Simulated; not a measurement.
A Ag8S cell: a random packing after short dynamics, relaxed.

```xyz
18
Lattice="7.2294 -0.3661 0.0593 -0.3437 6.6559 0.2604 0.0538 0.2481 7.0493" Properties=species:S:1:pos:R:3 pbc="T T T"
Ag    3.2105    3.1650    1.2901
Ag    6.5776    5.9886    6.6222
Ag    5.4216    3.8115    4.2517
Ag    2.8940    0.9499    3.0107
Ag    6.7988    3.7374    1.6956
Ag    2.6456    4.5491    3.7187
Ag    4.7711    5.6750    1.9583
Ag    1.1473    4.0171    6.2806
Ag    0.8074    1.5511    1.1679
Ag    3.9776    5.1483    6.2755
Ag    3.2588    2.3175    5.5419
Ag    0.1515    6.1147    3.5455
Ag    5.4029    0.4763    4.2750
Ag    0.5801    2.4685    3.9862
Ag    5.9495    2.1408    6.4583
Ag    1.8913    5.7473    1.2514
S     5.2641    1.6303    1.8916
S     1.7858    6.6268    5.7855
```

The calculation used DFT PBE, scalar-relativistic, plane waves, PAW.

Settings: cutoff 420 eV, Γ-centred mesh 3×4×4 on the computed 18-atom cell, Gaussian smearing of 0.10 eV; no spin polarisation.

Problem. Describe its local order.

Solution. Counting as bonded all pairs within 1.2 times the summed covalent radii:

```tsv
atom → neighbour	mean count	mean length (Å)	spread (Å)
Ag → Ag	9.50	2.95	0.13
Ag → S	0.88	2.68	0.10
S → Ag	7.00	2.68	0.10
```

Angles between all pairs of such bonds at an atom (mean ± spread): 97 ± 34° at Ag, 101 ± 32° at S.

Problem. Does it have a gap?

Solution. It has no gap on the mesh. Levels at Γ next to the Fermi level (eV from it): -2.29, -2.18, -1.81, -1.69, -1.39, -0.25, 0.03, 0.19, 0.77, 0.89, 1.07, 1.12.

The final mesh leaves forces up to 0.23 eV/Å and stresses up to 0.5 GPa: the relaxation ran on a coarser mesh, so the cell's shape, its bonds and its energy belong partly to that mesh.

The relaxation stopped before its thresholds.

The k mesh is coarse.

Cost: 2 runs of about 22 core-minutes in all (earlier runs that led there not counted), on Arm Neoverse V1 (shared hosts).